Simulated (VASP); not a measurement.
# BeTe: convergence, equation of state

BeTe, F-43m (no. 216), 2 atoms in the cell. R2SCAN; PAW potentials Te, Be (PBE set). VASP 6.6.1.

Wanted: equilibrium volume within 0.2 %; bulk modulus within 1 %.

What the run is for: equation of state.

Caution: some rows' minima lie outside the volumes run, so their values are extrapolated.

The series start from Plane-wave cutoff (eV): 320; k-point mesh: 7 × 7 × 7; Volumes: 5 from 0.92 to 1.08; Precision mode (PREC): Accurate; Start of each volume: each volume from scratch; Electronic threshold (eV): 1e-6. Each series keeps the choices made before it, and each single choice may use up half of a tolerance. Times cover all steps of a run.

## Plane-wave cutoff (eV)

| Plane-wave cutoff (eV) | Equilibrium volume (Å³/atom) | Bulk modulus (GPa) |
|---|---|---|
| 200 | 22.74 | 59.71 |
| 250 | 22.71 | 59.86 |
| 290 | 22.71 | 59.57 |
| 320 | 22.71 | 59.77 |
| 380 | 22.71 | 59.88 |
| 440 | 22.71 | 59.67 |
| 520 | 22.7 | 59.7 |
| 620 (reference) | 22.7 | 59.72 |

Chosen: 250, the loosest value from which every tighter one stays within half of the tolerance.

## k-point mesh

| k-point mesh | Equilibrium volume (Å³/atom) | Bulk modulus (GPa) |
|---|---|---|
| 2 × 2 × 2 | no result | no result |
| 3 × 3 × 3 | 23.29 | 59.94 |
| 4 × 4 × 4 | 22.87 | 60.23 |
| 5 × 5 × 5 | 22.75 | 60.49 |
| 6 × 6 × 6 | 22.72 | 59.92 |
| 7 × 7 × 7 | 22.71 | 59.86 |
| 9 × 9 × 9 | 22.71 | 59.45 |
| 11 × 11 × 11 (reference) | 22.71 | 59.61 |

Chosen: 7 × 7 × 7.

## Volumes

| Volumes | Equilibrium volume (Å³/atom) | Bulk modulus (GPa) |
|---|---|---|
| 5 from 0.88 to 1.12 | 22.72 | 59.55 |
| 5 from 0.92 to 1.08 | 22.71 | 59.86 |
| 7 from 0.91 to 1.09 (reference) | 22.71 | 59.78 |

Chosen: 5 from 0.88 to 1.12.

## Precision mode (PREC)

| Precision mode (PREC) | Equilibrium volume (Å³/atom) | Bulk modulus (GPa) |
|---|---|---|
| SingleN | 22.71 | 59.93 |
| Normal | 22.71 | 59.89 |
| Accurate (reference) | 22.72 | 59.55 |

Chosen: Accurate; the one before it in the list is off by more than half of the tolerance.

## Start of each volume

| Start of each volume | Equilibrium volume (Å³/atom) | Bulk modulus (GPa) |
|---|---|---|
| each volume from scratch | 22.72 | 59.55 |
| orbitals of the volume before (WAVECAR) | 22.72 | 59.55 |

Chosen: each volume from scratch.

## Electronic threshold (eV)

| Electronic threshold (eV) | Equilibrium volume (Å³/atom) | Bulk modulus (GPa) |
|---|---|---|
| 0.001 | 22.32 | 94.59 |
| 0.0001 | 22.72 | 58.36 |
| 1e-5 | 22.72 | 59.55 |
| 1e-6 | 22.72 | 59.55 |
| 1e-7 (reference) | 22.72 | 59.55 |

Chosen: 1e-5.

## All choices together

| Input | Equilibrium volume (Å³/atom) | Bulk modulus (GPa) |
|---|---|---|
| the program's defaults (naive) | 22.86 | 60.17 |
| chosen settings | 22.72 | 59.55 |
| reference settings throughout | 22.7 | 59.72 |

The tolerance is met.

## The input

INCAR:
```
SYSTEM = BeTe
METAGGA = R2SCAN ; ISMEAR = 0
SIGMA = 0.03 ; LWAVE = .FALSE.
LCHARG = .FALSE. ; ISIF = 2
NSW = 0 ; PREC = Accurate
LASPH = .TRUE. ; LREAL = .FALSE.
ALGO = Normal ; EDIFF = 1E-5
NELM = 120 ; GGA_COMPAT = .FALSE.
ENCUT = 250 ; EFERMI = MIDGAP
LMIXTAU = .TRUE.
```

KPOINTS:
```
Automatic mesh
0
Gamma
  7 7 7
  0 0 0
```

POSCAR.step1:
```
BeTe
1.0
    0.0000000000      2.6544466008      2.6544466008
    2.6544466008      0.0000000000      2.6544466008
    2.6544466008      2.6544466008      0.0000000000
Te Be
1 1
Direct
    0.7500000000      0.7500000000      0.7500000000
    0.0000000000      0.0000000000      0.0000000000
```

POSCAR.step2:
```
BeTe
1.0
    0.0000000000      2.7134535211      2.7134535211
    2.7134535211      0.0000000000      2.7134535211
    2.7134535211      2.7134535211      0.0000000000
Te Be
1 1
Direct
    0.7500000000      0.7500000000      0.7500000000
    0.0000000000      0.0000000000      0.0000000000
```

POSCAR.step3:
```
BeTe
1.0
    0.0000000000      2.7700000000      2.7700000000
    2.7700000000      0.0000000000      2.7700000000
    2.7700000000      2.7700000000      0.0000000000
Te Be
1 1
Direct
    0.7500000000      0.7500000000      0.7500000000
    0.0000000000      0.0000000000      0.0000000000
```

POSCAR.step4:
```
BeTe
1.0
    0.0000000000      2.8243275181      2.8243275181
    2.8243275181      0.0000000000      2.8243275181
    2.8243275181      2.8243275181      0.0000000000
Te Be
1 1
Direct
    0.7500000000      0.7500000000      0.7500000000
    0.0000000000      0.0000000000      0.0000000000
```

POSCAR.step5:
```
BeTe
1.0
    0.0000000000      2.8766417324      2.8766417324
    2.8766417324      0.0000000000      2.8766417324
    2.8766417324      2.8766417324      0.0000000000
Te Be
1 1
Direct
    0.7500000000      0.7500000000      0.7500000000
    0.0000000000      0.0000000000      0.0000000000
```

Commands (each step's output is kept before the next begins):
```
cat potpaw_PBE.64/Te/POTCAR potpaw_PBE.64/Be/POTCAR > POTCAR
cp POSCAR.step1 POSCAR
mpirun -np 1 vasp_std > vasp.out
cp POSCAR.step2 POSCAR
mpirun -np 1 vasp_std > vasp.out
cp POSCAR.step3 POSCAR
mpirun -np 1 vasp_std > vasp.out
cp POSCAR.step4 POSCAR
mpirun -np 1 vasp_std > vasp.out
cp POSCAR.step5 POSCAR
mpirun -np 1 vasp_std > vasp.out
```

The chosen input took VASP 6.6.1 54 s on 1 core (AMD EPYC 9R45 (Zen 5)), a shared host.

## An input that fails: cutoff far too low, on coarse grids (PREC = Low)

It runs to its end, but against the unchanged starting input it is off by 0.15 % in the equilibrium volume, 3.7 % in the bulk modulus.

Changes against the starting input:
```
(all steps)
- PREC = Accurate
- NELM = 120
- ENCUT = 320
+ PREC = Low
+ NELM = 54
+ ENCUT = 150
```
